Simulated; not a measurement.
Relaxing Sr

These are results of DFT PBE, scalar-relativistic, plane waves, PAW, not measurements. Cutoff 420 eV, Γ-centred k mesh, Gaussian smearing, no spin polarisation in the final step.

The start is a random cell of Sr without symmetry, drawn with lower limits on the distances.

```xyz
2
Lattice="4.1200 0.0000 0.0000 -1.4620 6.8055 0.0000 2.2524 2.0259 4.7268" Properties=species:S:1:pos:R:3 pbc="T T T"
Sr    0.5524    3.7247    0.6989
Sr    4.4391    1.7321    3.3990
```

Steps on the 6×4×4 mesh (2 atoms). 11 of 11 steps are shown, and the free energy counts from the last. Trial steps that were taken back and renewals of the plane-wave basis can be among the rows.

| step | ΔF (meV/atom) | V (Å³/atom) | P (GPa) | largest force component (eV/Å) |
| --- | --- | --- | --- | --- |
| 1 | 701.7 | 66.27 | 0.36 | 0.281 |
| 2 | 512.2 | 64.43 | 0.02 | 0.141 |
| 3 | 372.1 | 62.63 | -0.24 | 0.057 |
| 4 | 265.1 | 60.52 | -0.36 | 0.064 |
| 5 | 170.0 | 57.81 | -0.37 | 0.094 |
| 6 | 92.6 | 55.24 | -0.07 | 0.082 |
| 7 | 30.1 | 54.21 | 0.05 | 0.043 |
| 8 | 4.6 | 54.14 | 0.11 | 0.002 |
| 9 | 3.7 | 54.31 | 0.09 | 0.043 |
| 10 | 1.0 | 54.52 | 0.04 | 0.004 |
| 11 | 0.0 | 54.52 | 0.07 | 0.004 |

A final relaxation ran on a 18×18×18 mesh. The relaxed crystal, Fm-3m (No. 225):

```
Sr
1.0
     0.00000    3.01525    3.01525
     3.01525    0.00000    3.01525
     3.01525    3.01525    0.00000
Sr
1
Direct
  0.50000 0.50000 0.50000
```

```json
{
  "Volume per atom": "54.83 Å³",
  "Density": "2.65 g/cm³",
  "Gap on the 18×18×18 mesh": "0 eV (a metal)"
}
```

The final run used a 18×18×18 mesh on its 1-atom cell and 0.10 eV smearing.

Symmetry constrained the relaxation, so the result can be a saddle point.

Run times: 4 timed runs behind this (PBE cell relaxation) took 1.1 to 19 s of wall time each, on 4 threads (processor not recorded). The program was a development build.
